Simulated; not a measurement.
# A two-dimensional sheet of ZnO of the honeycomb type: a line through an energy map, part 2 of 2

How does the energy of a two-dimensional sheet of ZnO of the honeycomb type (2 atoms in the cell) vary with lattice constant a of the sheet (both vectors scaled alike), at buckling: height of Zn1 above O2 = 0.714 Å?

DFT PBE+D3(BJ), scalar-relativistic, plane waves, PAW. The steps go on from the part before.

### 10 The run at (3.319 Å, 0.714 Å)

input.yaml reads:

```yaml
crystal:
  lattice:
    - [3.319, 0.0, 0.0]
    - [-1.6595, 2.8743383151, 0.0]
    - [0.0, 0.0, 28.0]
  atoms:
    - { symbol: Zn, position: [0.3333333333, 0.6666666667, 0.51275] }
    - { symbol: O, position: [0.6666666667, 0.3333333333, 0.48725] }
  periodic: [true, true, false]
basis:
  ecutwfc: 420
kpoints:
  mp_grid: { grid: [9, 9, 1] }
hamiltonian:
  xc: pbe
  pseudopotentials: { kind: paw, paw: { folder: soft_1 } }
  dispersion: d3bj
scf:
  occupations: { method: gaussian, width: 0.02 }
output:
  forces: true
  stress: true
  eigenvalues: true
```

On the command line:

```
dft run input.yaml --threads 1 --pin off --max-ram 3072MiB --backend cpu --events-out ev --progress --plain --runs-dir out
```

What it wrote:

```text
Warning: RAYON_NUM_THREADS=1 ignored (pool sized by the plan → 1); use --threads N
Engine: dft, aarch64-unknown-linux-gnu
Pseudopotentials: kind: paw
Pseudopotential: Zn, paw, valence charge 12, recommended cutoff 420 eV (normal), <dir>
Pseudopotential: O, paw, valence charge 6, recommended cutoff 420 eV (normal), <dir>
Functional definition: PBE
  parameter kappa = 0.804
  parameter beta = 0.06672455060314922
  exchange = pbe_x(kappa = kappa, mu = beta*pi^2/3)
  correlation = pbe_c(beta = beta)
Crystal: 2 atoms, lattice volume = 267.118 Å³
Basis set: ecut = 420 eV, 5301 PW (Γ), exchange–correlation on 48×48×384 points (8 copies of the dense FFT grid, shifted against one another)
Bands: 13, of which v1, the nominal top of the filled ones, is band 9 counted from 1 (8 counted from 0)
Symmetry: 6 space group operations
Space group: P3m1 (ITA 156), of the structure as read, at distance tolerance 6.4e-5 Å
k-points: 12 of 81 (time reversal used)
Non-local potential: Zn, projectors of the file, l = 0: 2, l = 1: 2, l = 2: 3, l = 3: 1
Non-local potential: O, projectors of the file, l = 0: 2, l = 1: 2, l = 2: 1
PAW form: soft (Blöchl's): semilocal exchange-correlation on the pseudo side does not see the compensation charge
PAW one-centre angular grid: Zn, 590 points (default); XC on 64 Gauss nodes
PAW one-centre angular grid: O, 110 points (default); XC on 64 Gauss nodes
Initial density: superposition of atomic densities (neutral atoms: chi_scale 0, normalization atom)
Initial wavefunctions: pseudopotential atomic-orbital guess
Functional: x = pbe(κ = 0.804, μ = 0.2195149727645171), c = pbe(β = 0.06672455060314922)
SCF iter   1: F=—  HF=-3888.091346 eV  |F-HF|=—  |Δ(HF+E_count)|=         —  Δρ=5.04e-2  dr2=1.13e1  ethr=3.10e-3  ⟨swp⟩=9.2  Hψ=1321  notcnv=0
preconditioner: auto → none  [insulator: Δε(μ)=2.689 eV  Ē_g=12.194 eV  σ=0.020 eV  W_gap=1.00  n_scr=14 (ndim 8)  ℏωp=9.6 eV  f_vac=0.830  D(μ)=0.00/eV (n_scr^D=0)  ε∞_Penn≈1.6]
SCF iter   2: F=—  HF=-3892.237924 eV  |F-HF|=—  |Δ(HF+E_count)|=    4.15e0  Δρ=1.16e-1  dr2=1.15e2  ethr=3.10e-3  ⟨swp⟩=6.5  Hψ=666  notcnv=0  defer=1  recentre
preconditioner: auto → LDOS  [metal: Δε(μ)=0.008 eV  Ē_g=8.750 eV  σ=0.020 eV  W_gap=0.22  n_scr=14 (ndim 8)  ℏωp=9.6 eV  f_vac=0.842  D(μ)=8.03/eV (n_scr^D=62)  β→1.0]
SCF iter   3: F=—  HF=-3886.248617 eV  |F-HF|=—  |Δ(HF+E_count)|=    5.99e0  Δρ=2.46e-2  dr2=3.30e0  ethr=3.10e-3  ⟨swp⟩=4.3  Hψ=581  notcnv=0
SCF iter   4: F=—  HF=-3885.660825 eV  |F-HF|=—  |Δ(HF+E_count)|=   5.88e-1  Δρ=3.99e-3  dr2=8.84e-2  ethr=3.10e-3  ⟨swp⟩=4.2  Hψ=463  notcnv=0
SCF iter   5: F=—  HF=-3885.640262 eV  |F-HF|=—  |Δ(HF+E_count)|=   2.06e-2  Δρ=1.48e-3  dr2=1.32e-2  ethr=4.91e-4  ⟨swp⟩=3.8  Hψ=447  notcnv=0
SCF iter   6: F=—  HF=-3885.641552 eV  |F-HF|=—  |Δ(HF+E_count)|=   1.29e-3  Δρ=1.18e-3  dr2=1.20e-2  ethr=7.34e-5  ⟨swp⟩=4.4  Hψ=404  notcnv=0
SCF iter   7: F=—  HF=-3885.640796 eV  |F-HF|=—  |Δ(HF+E_count)|=   7.55e-4  Δρ=6.82e-4  dr2=8.71e-3  ethr=6.65e-5  ⟨swp⟩=4.0  Hψ=295  notcnv=0
SCF iter   8: F=—  HF=-3885.639818 eV  |F-HF|=—  |Δ(HF+E_count)|=   9.78e-4  Δρ=5.10e-4  dr2=5.06e-3  ethr=4.84e-5  ⟨swp⟩=3.8  Hψ=279  notcnv=0
SCF iter   9: F=—  HF=-3885.638601 eV  |F-HF|=—  |Δ(HF+E_count)|=   1.22e-3  Δρ=9.86e-5  dr2=3.99e-5  ethr=2.81e-5  ⟨swp⟩=4.9  Hψ=283  notcnv=0
SCF iter  10: F=—  HF=-3885.638726 eV  |F-HF|=—  |Δ(HF+E_count)|=   1.25e-4  Δρ=1.62e-5  dr2=6.57e-7  ethr=2.22e-7  ⟨swp⟩=5.2  Hψ=458  notcnv=0
SCF iter  11: F=—  HF=-3885.638727 eV  |F-HF|=—  |Δ(HF+E_count)|=   9.35e-7  Δρ=4.86e-6  dr2=1.01e-7  ethr=3.65e-9  ⟨swp⟩=4.1  Hψ=386  notcnv=0
iter 12 met the thresholds in force, and the SCF goes on: an eigenvalue changes by 19.28 meV, over its tolerance of 10.00 meV (output.eigenvalues, Limitations)
SCF iter  12: F=-3885.638727 eV  HF=-3885.638727 eV  |F-HF|=3.62e-8  |Δ(HF+E_count)|=   1.96e-7  Δρ=2.56e-6  dr2=2.55e-8  ethr=5.56e-10  ⟨swp⟩=11.5  Hψ=1182  notcnv=0
iter 13 met the thresholds in force, and the SCF goes on: an eigenvalue changes by 18.26 meV, over its tolerance of 10.00 meV (output.eigenvalues, Limitations)
SCF iter  13: F=-3885.638727 eV  HF=-3885.638727 eV  |F-HF|=1.76e-8  |Δ(HF+E_count)|=   3.71e-8  Δρ=4.00e-7  dr2=6.28e-10  ethr=1.41e-10  ⟨swp⟩=5.4  Hψ=726  notcnv=0
Mixer restart at iter 13: flushing history
SCF iter  14: F=-3885.638727 eV  HF=-3885.638727 eV  |F-HF|=1.23e-8  |Δ(HF+E_count)|=   2.01e-8  Δρ=1.62e-6  dr2=1.35e-8  ethr=3.49e-12  ⟨swp⟩=6.4  Hψ=762  notcnv=0
SCF 1 converged in 14 iterations: F = -3885.638727 eV  dr2 = 1.35e-8
SCF converged after 14 iterations
an eigenvalue changed by more than its tolerance at an iteration that met the thresholds in force, so the SCF went on 2 times, its first undamped step at iteration 13: the last check found none over its tolerance
Free energy (F): -3885.638727 eV
Harris-Foulkes:  -3885.638727 eV  (|F-HF|=1.23e-8)
Internal energy: -3885.638727 eV  (E = F + TS)
E sigma→0 (E₀):  -3885.638727 eV
Fermi energy:    -5.274918 eV
--- Per-component energies (eV) ---
  E_band       = -196.933380
  E_kinetic    = 308.498862
  E_local      = -21887.591422  (includes V_loc(G=0)·N_el)
  E_nonlocal   = 875.019879
  E_hartree    = 10554.484919
  E_xc         = -146.961810
  E_vxc        = -138.157135  (∫ρ·V_xc dr)
  E_paw        = -2060.513784  (= ΣΔE_a)
  E_vpaw       = -463.670337  (= ΣTr[D̂ρ^β])
  E_aug_tail   = 0.000445  (compensation charges beyond the density's cutoff)
  E_ewald      = 8471.580651
  E_disp       = -0.156468  (pairwise vdW)
  E_smearing   = -0.000000  (= −TS)
  E_closure    = 0.000000  (closes the sum)
  Σ components = -3885.638727   (vs F -3885.638727, Δ=0.00e0)
--- Forces (eV/Å), atoms counted from 1 ---
  atom   1  Zn    -0.00000000    -0.00000000    -2.78991095
  atom   2  O      0.00000000    -0.00000000     2.78990166
  max |Σ_I F_I| component: 9.29e-6 eV/Å
--- 2D stress c σ (N/m, compression-positive) ---
       -4.489222       0.000000       0.000000
        0.000000      -4.489222       0.000000
        0.000000       0.000000       0.000000
  P = ½ c Tr σ = -4.4892 N/m
--- Band table (eV; the first three rows and the last of 12) ---
  k-point 0: bands = ["-22.2531", "-11.2426", "-11.2426", "-10.9971", "-10.6610", "-10.6610", "-8.4165", "-5.8319", "-5.8319", "-4.7182", "-2.1160 (-2.1232°)", "-1.4296", "-0.4969"]
  k-point 1: bands = ["-22.2099", "-11.2594", "-11.2069", "-10.9616", "-10.6823", "-10.6575", "-8.3087", "-6.2532", "-5.9396", "-4.4798", "-1.8439 (-1.8545°)", "-1.1737", "-0.2231"]
  k-point 2: bands = ["-22.0986", "-11.2600", "-11.1221", "-10.8863", "-10.7198", "-10.6359", "-8.1639", "-6.9281", "-6.2146", "-4.0093", "-1.1172 (-1.1341°)", "-0.4519", "0.5377"]
  k-point 11: bands = ["-21.8249", "-11.1099", "-10.8351", "-10.8080", "-10.5970", "-10.3039", "-9.0025", "-8.0308", "-6.6049", "-1.7803", "0.7082", "1.6945", "3.6737"]
  ° read free of the cell's end (the report's vacuum.weakly_bound_levels)
```

Run time: 9.1 s. Hardware: 1 thread of Arm Neoverse V1, shared host; peak memory 0.39 GiB.

From the log: gap on the mesh 1.11 eV; ionisation potential 3.92 eV (top face), 7.74 eV (bottom face); electron affinity 2.81 eV (top face), 6.63 eV (bottom face).

### 11 Point (3.361 Å, 0.714 Å)

input.yaml, as its differences from that of step 10:

```diff
@@ -2,4 +2,4 @@
   lattice:
-    - [3.319, 0.0, 0.0]
-    - [-1.6595, 2.8743383151, 0.0]
+    - [3.361, 0.0, 0.0]
+    - [-1.6805, 2.9107113821, 0.0]
     - [0.0, 0.0, 28.0]
```

On the command line:

```
dft run input.yaml --threads 1 --pin off --max-ram 3072MiB --backend cpu --events-out ev --progress --plain --runs-dir out
```

What it wrote:

```text
[... 39 lines left out ...]
SCF 1 converged in 12 iterations: F = -3885.564733 eV  dr2 = 2.30e-10
SCF converged after 12 iterations
an eigenvalue changed by more than its tolerance at an iteration that met the thresholds in force, so the SCF went on 1 time: the last check found none over its tolerance
Free energy (F): -3885.564733 eV
Harris-Foulkes:  -3885.564733 eV  (|F-HF|=5.59e-9)
Internal energy: -3885.564733 eV  (E = F + TS)
E sigma→0 (E₀):  -3885.564733 eV
Fermi energy:    -5.316551 eV
--- Per-component energies (eV) ---
  E_band       = -196.873177
  E_kinetic    = 307.808570
  E_local      = -21417.075744  (includes V_loc(G=0)·N_el)
  E_nonlocal   = 875.060420
  E_hartree    = 10319.405448
  E_xc         = -146.714295
  E_vxc        = -137.815859  (∫ρ·V_xc dr)
  E_paw        = -2060.489336  (= ΣΔE_a)
  E_vpaw       = -463.661892  (= ΣTr[D̂ρ^β])
  E_aug_tail   = 0.000463  (compensation charges beyond the density's cutoff)
  E_ewald      = 8236.592233
  E_disp       = -0.152491  (pairwise vdW)
  E_smearing   = -0.000000  (= −TS)
  E_closure    = -0.000000  (closes the sum)
  Σ components = -3885.564733   (vs F -3885.564733, Δ=0.00e0)
--- Forces (eV/Å), atoms counted from 1 ---
  atom   1  Zn    -0.00000000    -0.00000000    -2.83587973
  atom   2  O      0.00000000     0.00000000     2.83588176
  max |Σ_I F_I| component: 2.02e-6 eV/Å
--- 2D stress c σ (N/m, compression-positive) ---
       -5.249919       0.000000       0.000000
        0.000000      -5.249919       0.000000
        0.000000       0.000000       0.000000
  P = ½ c Tr σ = -5.2499 N/m
--- Band table (eV; the first three rows and the last of 12) ---
  k-point 0: bands = ["-22.1492", "-11.2244", "-11.2244", "-11.0036", "-10.7015", "-10.7015", "-8.3517", "-5.8923", "-5.8923", "-4.7410", "-2.1191 (-2.1246°)", "-1.4155", "-0.5093"]
  k-point 1: bands = ["-22.1094", "-11.2384", "-11.1914", "-10.9701", "-10.7210", "-10.6978", "-8.2537", "-6.2982", "-5.9953", "-4.4996", "-1.8488 (-1.8571°)", "-1.1663", "-0.2454"]
  k-point 2: bands = ["-22.0070", "-11.2347", "-11.1134", "-10.8991", "-10.7560", "-10.6763", "-8.1411", "-6.9272", "-6.2577", "-4.0310", "-1.1312 (-1.1453°)", "-0.4603", "0.4926"]
  k-point 11: bands = ["-21.7557", "-11.1008", "-10.8570", "-10.8436", "-10.6307", "-10.3640", "-8.9400", "-7.9860", "-6.5877", "-1.9023", "0.6275", "1.5965", "3.4626"]
  ° read free of the cell's end (the report's vacuum.weakly_bound_levels)
```

Wall time 8.2 s (1 thread of Arm Neoverse V1, shared host); peak memory 0.39 GiB.

This gives gap on the mesh 1.15 eV; ionisation potential 4.00 eV (top face), 7.78 eV (bottom face); electron affinity 2.85 eV (top face), 6.63 eV (bottom face).

### 12 Point (3.403 Å, 0.714 Å)

input.yaml, as its differences from that of step 11:

```diff
@@ -2,4 +2,4 @@
   lattice:
-    - [3.361, 0.0, 0.0]
-    - [-1.6805, 2.9107113821, 0.0]
+    - [3.403, 0.0, 0.0]
+    - [-1.7015, 2.9470844491, 0.0]
     - [0.0, 0.0, 28.0]
```

On the command line:

```
dft run input.yaml --threads 1 --pin off --max-ram 3072MiB --backend cpu --events-out ev --progress --plain --runs-dir out
```

What it wrote, shortened:

```text
[...]
SCF converged after 12 iterations
Free energy (F): -3885.478995 eV
[...]
E sigma→0 (E₀):  -3885.478995 eV
Fermi energy:    -5.356812 eV
[...]
--- Forces (eV/Å), atoms counted from 1 ---
  atom   1  Zn     0.00000000     0.00000000    -2.86409416
  atom   2  O      0.00000000     0.00000000     2.86413753
[...]
--- 2D stress c σ (N/m, compression-positive) ---
       -5.892799       0.000000       0.000000
       -0.000000      -5.892799      -0.000000
        0.000000       0.000000       0.000000
  P = ½ c Tr σ = -5.8928 N/m
--- Band table (eV; the first three rows and the last of 12) ---
  k-point 0: bands = ["-22.0517", "-11.2125", "-11.2125", "-11.0163", "-10.7438", "-10.7438", "-8.2876", "-5.9474", "-5.9474", "-4.7664", "-2.1247 (-2.1290°)", "-1.4104", "-0.5179"]
[...]
  ° read free of the cell's end (the report's vacuum.weakly_bound_levels)
```

Wall time 7.7 s (1 thread of Arm Neoverse V1, shared host); peak memory 0.39 GiB.

From the log: gap on the mesh 1.18 eV; ionisation potential 4.08 eV (top face), 7.81 eV (bottom face); electron affinity 2.90 eV (top face), 6.63 eV (bottom face).

### 13 The line in numbers

What follows sums up all 2 parts.

| lattice constant a of the sheet (both vectors scaled alike) (Å) | step | energy (meV/atom) | slope (meV/atom per Å) | band gap on the k-mesh (eV) |
| --- | --- | --- | --- | --- |
| 3.108 | 3 | 6 | −284 | 0.79 |
| 3.150 | 4 | 0 | −14 | 0.87 |
| 3.192 | 7 | 4.6 | 228 | 0.95 |
| 3.234 | 8 | 19 | 442 | 1.01 |
| 3.277 | 9 | 42 | 637 | 1.07 |
| 3.319 | 10 | 72 | 805 | 1.11 |
| 3.361 | 11 | 109 | 954 | 1.15 |
| 3.403 | 12 | 152 | 1084 | 1.18 |

Energies count from the lowest point of the line. Slopes come from the forces (and the stress, where the cell changes), not from differences of energies.

| run | outcome |
| --- | --- |
| step 5, run with mp_grid.grid [0, 9, 1] (against step 4) | refused |

What this shows: The lowest point of the line is at 3.150 Å. Energies and slopes round the minimum, fitted together, put the minimum at 3.1523 Å, with a curvature of about 6100 meV/atom per Å². The highest point computed, at 3.403 Å, lies 152 meV/atom above the lowest. This is one cut through a surface in two coordinates; the map's lowest point lies off it.

These are semilocal Kohn-Sham gaps, which aren't the measured quantity. Such gaps usually fall short of the measured ones.
